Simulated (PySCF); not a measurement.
Substituent effects on chemical shifts

Parent skeleton `[CH2:1]=[O:2]`; one hydrogen on atom 1 is replaced by X. Hydrogens on one atom are averaged.

PySCF 2.14 calculation with GFN2-xTB structure and shielding tensors at PBE0/pcSseg-1 (GIAO); single conformer, relativity neglected, equivalent nuclei averaged, no solvent model.

δ = σ(ref) − σ, references computed at the same level: 13C (σ = 186.93 ppm), 1H (σ = 31.72 ppm) against TMS; 17O (σ = 336.08 ppm) against H2O.

Parent (X = H): C1 198.8, O2 797.2, H(C1) 10.06 ppm. Effects are Δδ = δ(X) − δ(H), positive for deshielding.

**Question.** Order these by the shift of O2, most shielded first.
A. X = OSiMe3
B. X = OC2H5
C. X = Ph
D. X = CH2OCH3
E. X = CHF2
F. X = OH

**Answer.** B (-359.3 ppm), F (-351.1 ppm), A (-337.7 ppm), C (-132.7 ppm), E (-82.9 ppm), D (-74.4 ppm).

**Question.** Order these by the shift of H(C1), most shielded first.
A. X = OH
B. X = CH3
C. X = CHF2
D. X = OCHO
E. X = propynyl
F. X = CH2OCH3

**Answer.** A (-2.20 ppm), D (-2.00 ppm), E (-0.58 ppm), C (-0.38 ppm), B (-0.04 ppm), F (+0.24 ppm).

**Question.** Order these by the shift of C1, most shielded first.
A. X = OCHO
B. X = Ph
C. X = CH2OCH3
D. X = propynyl
E. X = OC2H5
F. X = OH

**Answer.** A (-40.1 ppm), F (-35.9 ppm), E (-33.1 ppm), D (-17.9 ppm), B (-2.8 ppm), C (+15.9 ppm).

Unscaled 17O shifts of doubly bonded oxygen tend to come out too high, by tens of ppm or more. Experimental scales use liquid or dissolved standards, which lie at an offset from isolated H2O (liquid H2O: subtract about 36 ppm).

Timing: 10 timed runs behind this (PBE0/pcSseg-1 NMR shielding; inputs of 4 to 17 atoms) took 1.8 to 26 s of wall time each (median 5.7 s), on one thread (processor not recorded).
